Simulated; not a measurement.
Structure: CaTiO₃ on the sites of the cubic perovskite structure (relaxed group Pm-3m), at its r2SCAN minimum. Ca has 12 O at 2.72 Å; Ti has 6 O at 1.93 Å; O has 2 Ti at 1.93 Å and 4 Ca at 2.72 Å.

Space group Pm-3m (No. 221). a = 3.852 Å, b = 3.852 Å, c = 3.852 Å, α = 90.00°, β = 90.00°, γ = 90.00°
```csv
atom,site,symmetry,x,y,z
Ca,1a,m-3m,0.0000,0.0000,0.0000
Ti,1b,m-3m,0.5000,0.5000,0.5000
O,3c,4/mm.m,0.5000,0.0000,0.5000
```

3 runs of a plane-wave code on this cell differ in the functional (and in the settings that go with it). Levels are in eV from each run's valence top; v1 is the last filled band, c1 the first empty one.

Run A, mean stress -1.5 GPa (compression positive):

| point | v4 | v3 | v2 | v1 | c1 | c2 |
| --- | --- | --- | --- | --- | --- | --- |
| Γ | -1.30 | -0.50 | -0.50 | -0.50 | 4.14 | 4.14 |
| X | -2.84 | -2.13 | -0.82 | -0.82 | 4.36 | 6.42 |
| M | -2.16 | -2.16 | -1.99 | -0.10 | 6.44 | 6.44 |

Run B, mean stress 0.0 GPa (compression positive):

| point | v4 | v3 | v2 | v1 | c1 | c2 |
| --- | --- | --- | --- | --- | --- | --- |
| Γ | -1.26 | -0.47 | -0.47 | -0.47 | 2.32 | 2.32 |
| X | -2.65 | -2.03 | -0.77 | -0.77 | 2.51 | 4.34 |
| M | -2.02 | -2.02 | -1.77 | -0.10 | 4.35 | 4.35 |

Run C, mean stress +4.3 GPa (compression positive):

| point | v4 | v3 | v2 | v1 | c1 | c2 |
| --- | --- | --- | --- | --- | --- | --- |
| Γ | -1.21 | -0.44 | -0.44 | -0.44 | 1.93 | 1.93 |
| X | -2.63 | -2.01 | -0.74 | -0.74 | 2.13 | 3.98 |
| M | -1.97 | -1.97 | -1.71 | -0.10 | 3.98 | 3.98 |

Task: Match the runs to PBE, r2SCAN, PBE0.

Result: A is PBE0, B is r2SCAN, C is PBE. In order of the gap: PBE 1.93, r2SCAN 2.32, PBE0 4.14 eV. The stress vanishes for r2SCAN, which relaxed the cell.

All values are calculated for a non-magnetic cell, which may be hypothetical.

The program warns that its thresholds are loose for a hybrid's stress.

The meshes of the hybrids are coarse, so their gaps aren't converged to the digits shown.

Wall time of the runs with 5 atoms in the input: PBE band structure, 1.5 s on 2 threads; r2SCAN single point, 2.1 s on 2 threads; PBE relaxation, 4.8 s on 2 threads; r2SCAN relaxation, 5.3 s on 2 threads; PBE0 single point, 12 s on one NVIDIA H100 GPU, with 2 threads. They ran on 2 threads of AMD EPYC 7R13 (Zen 3), plus one NVIDIA H100 GPU for one of the runs. This isn't a like-for-like benchmark. The hosts were shared, and the program was a development build.
